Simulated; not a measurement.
**LaC2 (CaC2 type): zero-pressure volume and bulk modulus with PBE + D4**

An exercise on one series of results from a longer session: the logs are not shown, and one member is left open.

Method: DFT PBE + D4, scalar-relativistic, plane waves, PAW.

1 further run of the same task is left out (set aside as unsound or not needed).

## The starting structure

The structure is tetragonal, space group I4/mmm (No. 139). The conventional cell has a = 3.937 Å, b = 3.937 Å, c = 6.561 Å, α = 90.00°, β = 90.00°, γ = 90.00°. Around La (site symmetry 4/mmm) lie 10 C at 2.63 to 2.86 Å. Around C (site symmetry 4mm) lie 1 C at 1.29 Å.

As a file:

```
La C
1.0
    -1.96865    1.96865    3.28049
     1.96865   -1.96865    3.28049
     1.96865    1.96865   -3.28049
La C
1 2
Direct
  0.00000 0.00000 0.00000
  0.40134 0.40134 0.00000
  0.59866 0.59866 0.00000
```

At PBE, an earlier run found 0.82 GPa for this cell of 16.952 Å³/atom (8×8×8 mesh), no gap.

Set-up of the first run:

File input.yaml:

```yaml
crystal:
  lattice:
    - [-1.968652994, 1.968652994, 3.2804901639]
    - [1.968652994, -1.968652994, 3.2804901639]
    - [1.968652994, 1.968652994, -3.2804901639]
  atoms:
    - { symbol: La, position: [0.0, 0.0, 0.0] }
    - { symbol: C, position: [0.4013393262, 0.4013393262, 0.0] }
    - { symbol: C, position: [0.5986606738, 0.5986606738, 0.0] }
basis:
  ecutwfc: 420
  ecutrho_ratio: 4
kpoints:
  mp_grid: { grid: [8, 8, 8] }
hamiltonian:
  xc: pbe
  dispersion: d4
scf:
  occupations: { method: gaussian, width: 0.05 }
output:
  forces: true
  stress: true
  eigenvalues: true
relax:
  f_tol: 0.02
  max_steps: 40
  cell: { stress_tol: 0.2, fix: [volume] }
```

Started as:

```sh
dft run input.yaml --threads 4 --pin off --max-ram 6144MiB --backend cpu --events-out ev --progress --plain --runs-dir out
```

Among the steps run: At the given cell; Stepping to 16.782 Å³/atom; Stepping to 16.666 Å³/atom; Volume × 0.98 of the new zero; Volume × 1.02 of the new zero; Volume × 0.96 of the new zero; Volume × 1.04 of the new zero.

One of the session's tables, all rows but one given; the rest of the session is left out.

| volume (Å³/atom) | energy (meV/atom) | pressure (GPa) |
| --- | --- | --- |
| 15.999 | 8.44 | 4.22 |
| 16.332 | ? | ? |
| 16.666 | 0.00 | 0.01 |
| 16.999 | 1.85 | -1.76 |
| 17.332 | 7.20 | -3.33 |

Estimate the missing values for volume (Å³/atom) = 16.332.

Worked estimate for «energy (meV/atom)». A straight line through the neighbours (15.999, 8.44) and (16.666, 0.00) gives 8.44 + (0.00 − 8.44) × (16.332 − 15.999) / (16.666 − 15.999) = 4.23; a parabola fitted to 3 rows on both sides gives 2.20.

As computed: energy (meV/atom): 2.05; pressure (GPa): 2.00. In «energy (meV/atom)» the line misses by +2.18 and the parabola by +0.15.

volume (Å³/atom), energy (meV/atom) and a bar:
```
    16.00        8.4 ##############################
    16.33        2.0 #######
    16.67        0.0 
    17.00        1.8 #######
    17.33        7.2 ##########################
```

Run times: 8 of the runs behind this (inputs of 3 atoms) took 1.5 to 4.1 s of wall time each (median 3.5 s), on 4 threads of Arm Neoverse V2. Of these: PBE fixed-volume relaxation, 4.1 s. The hosts were shared with other jobs. The program was a development build.
